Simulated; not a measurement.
Theory: DFT PBE, scalar-relativistic, plane waves, PAW. Settings: cutoff 420 eV, Γ-centred meshes spaced at most about 0.3 Å⁻¹, and about 0.25 Å⁻¹ or finer for metals (2π included), Gaussian smearing. No spin polarisation in the final relaxations.

Each of these unrelaxed guesses is relaxed in cell and atoms within its symmetry. A guess keeps its type if space group and coordination stay and the shape of the cell changes little (axis ratios within about 15 %, angles within 6°); the volume may change.

1. HfH3F

```cif
data_structure
_symmetry_space_group_name_H-M 'Cm'
_symmetry_Int_Tables_number 8
_cell_length_a 5.5482
_cell_length_b 5.4668
_cell_length_c 3.8792
_cell_angle_alpha 90.000
_cell_angle_beta 91.286
_cell_angle_gamma 90.000
_cell_volume 117.63
loop_
_atom_site_label
_atom_site_type_symbol
_atom_site_symmetry_multiplicity
_atom_site_Wyckoff_symbol
_atom_site_fract_x
_atom_site_fract_y
_atom_site_fract_z
_atom_site_occupancy
Hf1 Hf 2 a 0.49600 0.50000 0.00112 1
H1 H 4 b 0.75895 0.73530 0.51861 1
H2 H 2 a 0.00033 0.50000 0.99249 1
F1 F 2 a 0.97815 0.50000 0.53282 1
```

2. Zn2InO

```cif
data_structure
_symmetry_space_group_name_H-M 'P6/mmm'
_symmetry_Int_Tables_number 191
_cell_length_a 3.8784
_cell_length_b 3.8784
_cell_length_c 4.8879
_cell_angle_alpha 90.000
_cell_angle_beta 90.000
_cell_angle_gamma 120.000
_cell_volume 63.67
loop_
_atom_site_label
_atom_site_type_symbol
_atom_site_symmetry_multiplicity
_atom_site_Wyckoff_symbol
_atom_site_fract_x
_atom_site_fract_y
_atom_site_fract_z
_atom_site_occupancy
Zn1 Zn 2 c 0.33333 0.66667 0.00000 1
In1 In 1 b 0.00000 0.00000 0.50000 1
O1 O 1 a 0.00000 0.00000 0.00000 1
```

3. ZrTi3C4

```cif
data_structure
_symmetry_space_group_name_H-M 'I4/mmm'
_symmetry_Int_Tables_number 139
_cell_length_a 4.8054
_cell_length_b 4.8054
_cell_length_c 9.6108
_cell_angle_alpha 90.000
_cell_angle_beta 90.000
_cell_angle_gamma 90.000
_cell_volume 221.93
loop_
_atom_site_label
_atom_site_type_symbol
_atom_site_symmetry_multiplicity
_atom_site_Wyckoff_symbol
_atom_site_fract_x
_atom_site_fract_y
_atom_site_fract_z
_atom_site_occupancy
Zr1 Zr 2 b 0.50000 0.50000 0.00000 1
Ti1 Ti 2 a 0.00000 0.00000 0.00000 1
Ti2 Ti 4 d 0.00000 0.50000 0.25000 1
C1 C 4 e 0.00000 0.00000 0.25000 1
C2 C 4 c 0.50000 0.00000 0.00000 1
```

4. MgCdO

```cif
data_structure
_symmetry_space_group_name_H-M 'P-6m2'
_symmetry_Int_Tables_number 187
_cell_length_a 3.7791
_cell_length_b 3.7791
_cell_length_c 3.7005
_cell_angle_alpha 90.000
_cell_angle_beta 90.000
_cell_angle_gamma 120.000
_cell_volume 45.77
loop_
_atom_site_label
_atom_site_type_symbol
_atom_site_symmetry_multiplicity
_atom_site_Wyckoff_symbol
_atom_site_fract_x
_atom_site_fract_y
_atom_site_fract_z
_atom_site_occupancy
Mg1 Mg 1 b 0.00000 0.00000 0.50000 1
Cd1 Cd 1 c 0.33333 0.66667 0.00000 1
O1 O 1 e 0.66667 0.33333 0.00000 1
```

Q: Which keep their type?

A: Guesses 2, 3 and 4 keep their type.

| guess | kept | start group | end group | V start (Å³/atom) | V end | b/a and c/a, end over start | nearest neighbours start | nearest neighbours end |
| --- | --- | --- | --- | --- | --- | --- | --- | --- |
| 1 | no | Cm | Imm2 | 11.8 | 8.2 | - | F 3, H 1, Hf 12 | F 10, H 1/5, Hf 1 |
| 2 | yes | P6/mmm | P6/mmm | 15.9 | 20.6 | 1.00, 1.04 | In 2, O 8, Zn 6 | In 2, O 8, Zn 6 |
| 3 | yes | I4/mmm | I4/mmm | 13.9 | 11.0 | 1.00, 1.00 | C 6, Ti 6, Zr 6 | C 6, Ti 6, Zr 6 |
| 4 | yes | P-6m2 | P-6m2 | 15.3 | 17.6 | 1.00, 1.06 | Cd 3, Mg 12, O 3 | Cd 3, Mg 12, O 3 |

Neighbours count within 15 % of an atom's shortest distance; end groups are read at 0.02 Å (0.05 Å in metals).

Spin–orbit coupling, which can matter for Hf, is left out. In Zn2InO P6/mmm an odd number of electrons in the primitive cell allows no gap without spin; a larger cell or a magnetic state could open one. Cells relaxed within their symmetry can be saddle points.

In counts of neighbours, a slash parts the counts of unlike sites.

Run times: 4 of the runs behind this (PBE cell relaxation; inputs of 3 to 8 atoms) took 31 to 78 s of wall time each, on one thread of various Intel Xeon processors. Launch command: `dft run input.yaml --threads 1 --pin off --max-ram 2560MiB --backend cpu --events-out ev --progress --plain --runs-dir out`. The hosts were shared, and the program was a development build.
